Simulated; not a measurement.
Theory: DFT PBE, scalar-relativistic, plane waves, PAW. All cells share a 420 eV cutoff and Γ-centred k meshes spaced about 0.3 Å⁻¹ or finer (0.25 for metals, 2π included). No spin polarisation.

These are static total energies at zero pressure.

Compare these two cells of Zr3TiB4, each relaxed at this level.

1.

```xyz
8
Lattice="3.1244 0.0000 0.0000 -1.5622 2.7058 0.0000 0.0000 0.0000 12.2560" Properties=species:S:1:pos:R:3 pbc="T T T"
Zr    0.0000    0.0000    8.9149
Zr    0.0000    0.0000    3.3411
Zr    0.0000    1.8039    6.1280
Ti    0.0000    0.0000    0.0000
B     0.0000    1.8039   10.6660
B     1.5622    0.9019   10.6625
B     0.0000    1.8039    1.5900
B     1.5622    0.9019    1.5934
```

2.

```xyz
8
Lattice="3.1627 0.0000 0.0000 -1.5813 2.7389 0.0000 0.0000 0.0000 12.0604" Properties=species:S:1:pos:R:3 pbc="T T T"
Zr    0.0000    0.0000    0.0000
Zr    0.0000    0.0000    8.5294
Zr    0.0000    0.0000    3.5310
Ti    0.0000    1.8260    6.0302
B     0.0000    1.8260   10.2771
B     1.5813    0.9130   10.2739
B     0.0000    1.8260    1.7833
B     1.5813    0.9130    1.7866
```

**Question.** Which arrangement of the elements on these sites is preferred, and by what margin?

**Answer.** Cell 1 is lower, by 21 meV/atom. The two share one framework of sites and differ in which element sits where. Cell 1 has space group P-6m2 (No. 187), 13.0 Å³/atom and no gap on its mesh; cell 2 has space group P-6m2 (No. 187), 13.1 Å³/atom and no gap. Counting B atoms around Ti and Zr (those within 1.25 times the shortest such distance or 1.15 times the sum of covalent radii, 1.27 where that leaves under three; a plus sign parts nearer from farther groups; the shortest distance is added where it exceeds 1.18 times the sum of covalent radii; a slash parts the counts of unlike sites), cell 1 has Zr 6/8+12 from 4.5 Å, Ti 12 and cell 2 has Zr 6/12, Ti 8+12 from 4.2 Å. Cell 1 and cell 2 both hold B–B nets. Both come from invented guesses.

The k mesh leaves some 4 meV/atom of noise in the energy of each metallic cell.

Wall-clock times, where recorded: PBE cell relaxation (8 runs, 8 atoms), 14 s to 3.3 min each on one thread; PBE phonon run, 12 min on 3 threads. They ran on Intel Xeon Platinum 8488C (Sapphire Rapids). Launch command of the longest: `dft run input.yaml --threads 3 --pin off --max-ram 7680MiB --backend cpu --events-out ev --progress --plain --runs-dir out`. Each time covers all that its run computed. The hosts were shared, so the times are rough. The program was a development build.
